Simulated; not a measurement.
The calculation used DFT PBE, scalar-relativistic, plane waves, PAW. All cells share a 420 eV cutoff and Γ-centred k meshes spaced about 0.3 Å⁻¹ or finer (0.25 for metals, 2π included). No spin polarisation.

Temperature and zero-point effects are left out.

Two relaxed structures of Zr4Si3:

A.

```xyz
7
Lattice="-3.2295 3.2295 3.2295 3.2295 -3.2295 3.2295 3.2295 3.2295 -3.2295" Properties=species:S:1:pos:R:3 pbc="T T T"
Zr    1.9494    1.9494    1.9494
Zr    1.2802    1.2802   -1.2802
Zr    1.2802   -1.2802    1.2802
Zr   -1.2802    1.2802    1.2802
Si    3.2295    0.0000    0.0000
Si    0.0000    3.2295    0.0000
Si    0.0000    0.0000    3.2295
```

B.

```xyz
7
Lattice="6.4916 -1.9314 0.0000 6.4916 1.9314 0.0000 -3.2315 0.0000 5.7577" Properties=species:S:1:pos:R:3 pbc="T T T"
Zr   -0.8943    0.0000    4.4198
Zr    7.0172    0.0000    1.7978
Zr   10.6461    0.0000    1.3379
Zr    2.7345    0.0000    3.9599
Si    7.4070    0.0000    4.4442
Si    2.3448    0.0000    1.3135
Si    0.0000    0.0000    0.0000
```

**Question.** Which form is favoured at zero pressure, and by what margin per atom?

**Answer.** They are level within the accuracy (under 1 meV/atom apart). A has space group I-43m (No. 217), 19.2 Å³/atom and no gap on its mesh; B has space group C2/m (No. 12), 20.6 Å³/atom and no gap. Counting Si atoms around Zr (those within 1.25 times the shortest such distance or 1.15 times the sum of covalent radii, 1.27 where that leaves under three; a plus sign parts nearer from farther groups; a slash parts the counts of unlike sites), A has Zr 3+3 and B has Zr 4/5. In A, Zr is surrounded by 3 Si at 2.66 Å and 3 Si at 3.04 Å; around Si lie 4 Zr at 2.66 Å, 4 Zr at 3.04 Å and 4 Si at 3.23 Å. In B, Zr on its first site has 4 Si at 2.65–2.69 Å; Zr on its second site is surrounded by 5 Si at 2.67–2.70 Å; around Si on a site of symmetry m lie 6 Zr at 2.65–2.70 Å and 1 Si at 2.69 Å; 1 more site not described. Both come from trial cells of a structure search, whose lowest cell (I-43d, 19.1 Å³/atom) lies 245 meV/atom below the lower of the two.

The k mesh leaves some 4 meV/atom of noise in the energy of each metallic cell. Trial moments fell under 0.15 μB along the way in I-43m and C2/m; another start might hold them. Cells relaxed within their symmetry can be saddle points. Some candidate types were left out of the draw beforehand, so a known form may be missing.

Wall times, where recorded: PBE single point (2 runs, 7 atoms), 8.9 to 43 s each; PBE cell relaxation (3 runs, 7 to 14 atoms), 38 s to 2.6 min each. They ran on one thread of Intel Xeon Platinum 8488C (Sapphire Rapids). Launch command: `dft run input.yaml --threads 1 --pin off --max-ram 2560MiB --backend cpu --events-out ev --progress --plain --runs-dir out`. This isn't a like-for-like benchmark. The hosts were shared, and the program was a development build.
